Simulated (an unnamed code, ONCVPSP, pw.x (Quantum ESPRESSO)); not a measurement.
**pw.x on bcc H: one setting changed**

Potential: optimised norm-conserving Vanderbilt (ONCV), ONCVPSP 4.0.1.1 (patched build), PBE; core none, reference 1s1; waves: 1s: rc 0.75 bohr, ncon 3, nbas 7, qcut 7.5 1/bohr, 2 projectors, debl 0.5 Ha; p scattering state at 0.04 Ha: rc 0.70 bohr, ncon 3, nbas 6, qcut 12.3 1/bohr, 1 projector; local part: polynomial inside 0.60 bohr (lpopt 4, dvloc0 8.5 Ha); core correction: none.

The reference run (k-mesh 18³, cutoffs 140/560 Ry, Fermi–Dirac 0.01 Ry, mixing_beta 0.4, conv_thr 1e-9, no spin) gives -3.29 GPa at 3.033 Å³/atom, where all-electron LAPW gives -2.27 GPa. This run, with its own iteration cap, changes input_dft to sla+noc, a wrong or extreme entry chosen on purpose.

```
&control
  calculation='scf', prefix='x', pseudo_dir='./', outdir='./tmp', tstress=.true., disk_io='none'
/
&system
  ibrav=0, nat=1, ntyp=1, ecutwfc=140, ecutrho=560, nbnd=7,
  occupations='smearing', smearing='fd', degauss=0.01, input_dft='sla+noc'
/
&electrons
  conv_thr=1e-09, mixing_beta=0.4, electron_maxstep=70
/
ATOMIC_SPECIES
H 1.0 H.UPF
CELL_PARAMETERS angstrom
  -0.91187954 0.91187954 0.91187954
  0.91187954 -0.91187954 0.91187954
  0.91187954 0.91187954 -0.91187954
ATOMIC_POSITIONS crystal
H 0.0000 0.0000 0.0000
K_POINTS automatic
18 18 18 0 0 0
```

```bash
pw.x < H.scf.in > H.scf.out
```

Task: How does the run end?

Result: It converges in 3 iterations; the free energy moves by +1.37 eV/atom and the pressure by +6.99 GPa. The functional is no longer that of the file, so the result is not meaningful.

```
Exchange-correlation= SLA+NOC
     Message from routine setup:
     using ibrav=0 with symmetry is DISCOURAGED, use correct ibrav instead
     lattice parameter (alat)  =       2.9847  a.u.
     unit-cell volume          =      20.4677 (a.u.)^3
     number of electrons       =         1.00
     number of Kohn-Sham states=            7
     kinetic-energy cutoff     =     140.0000  Ry
     charge density cutoff     =     560.0000  Ry
     scf convergence threshold =      1.0E-09
     Exchange-correlation= SLA+NOC
     number of k points=   195  Fermi-Dirac smearing, width (Ry)=  0.0100
     iteration #  1     ecut=   140.00 Ry     beta= 0.40
     total energy              =      -0.97546861 Ry
     estimated scf accuracy    <       0.00004775 Ry
     iteration #  2     ecut=   140.00 Ry     beta= 0.40
     total energy              =      -0.97546817 Ry
     estimated scf accuracy    <       0.00001698 Ry
     iteration #  3     ecut=   140.00 Ry     beta= 0.40
     the Fermi energy is     5.1399 ev
!    total energy              =      -0.97546819 Ry
     estimated scf accuracy    <          2.2E-10 Ry
     smearing contrib. (-TS)   =      -0.00044345 Ry
     The total energy is F=E-TS. E is the sum of the following terms:
     one-electron contribution =       0.62412316 Ry
     hartree contribution      =       0.01689559 Ry
     xc contribution           =      -0.56009293 Ry
     ewald contribution        =      -1.05595055 Ry
     convergence has been achieved in   3 iterations
          total   stress  (Ry/bohr**3)                   (kbar)     P=       37.01
     Message from routine punch:
     Nothing written, as per user request (disk_io='none')
```

The run took about 9 s on one core of a shared host (Neoverse-N1, 64 threads, 124 GiB, load 57).

Quantum ESPRESSO was version 7.5.
